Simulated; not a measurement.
# Coordination and Ga-71 quadrupole coupling in Ga₂Se₃ under strain

Cell: a COD entry, relaxed with PBE at fixed cell and then changed (z stretched by 2 %, ions relaxed).

```yaml
crystal:
  lattice:
    - [3.33000, -5.82500, 0.00000]
    - [3.33000, 5.82500, 0.00000]
    - [-2.07131, 0.00000, 6.45630]
  atoms:
    - { symbol: Ga, position: [0.21901, 0.72176, 0.99420] }
    - { symbol: Ga, position: [0.72176, 0.21901, 0.49420] }
    - { symbol: Ga, position: [0.58491, 0.41369, 0.99748] }
    - { symbol: Ga, position: [0.41369, 0.58491, 0.49748] }
    - { symbol: Se, position: [0.62406, 0.09795, 0.10909] }
    - { symbol: Se, position: [0.09795, 0.62406, 0.60909] }
    - { symbol: Se, position: [0.25150, 0.40757, 0.11494] }
    - { symbol: Se, position: [0.40757, 0.25150, 0.61494] }
    - { symbol: Se, position: [0.95059, 0.78857, 0.13670] }
    - { symbol: Se, position: [0.78857, 0.95059, 0.63670] }
```

Atom numbers follow the list; atoms alike are taken as one site, whose name carries the number of the first.

Computed with an electronic-structure code: DFT, PBE, plane waves and PAW, scalar-relativistic, 420 eV cutoff, Γ-centred 8×8×7 k-points, Fermi–Dirac smearing 0.02 eV.

Q(Ga-71) = 107.0 mb.

**Question.** Order the Ga environments from the weakest to the strongest quadrupole coupling.
A. Ga3: 4 Se at 2.36–2.49 Å
B. Ga1: 4 Se at 2.37–2.49 Å

**Answer.** B (11.7 MHz, η = 0.29), A (13.1 MHz, η = 0.19).

At Ga1 and Ga3 V_zz points along its shortest bond, to Se (within 5°) in each case. Like point charges on the first shell alone (each adding as 1/d³) would give the same order.

Time and hardware: the run behind this (10 atoms in its input) needed 1.7 min (wall time) on 4 threads of AMD EPYC 9R14 (Zen 4), with a peak memory of 2.6 GiB. The command was `dft run input.yaml --threads 4 --pin off --max-ram 8192MiB --backend cpu --events-out ev --progress --plain --runs-dir out`. The host was shared, and the program was a development build.
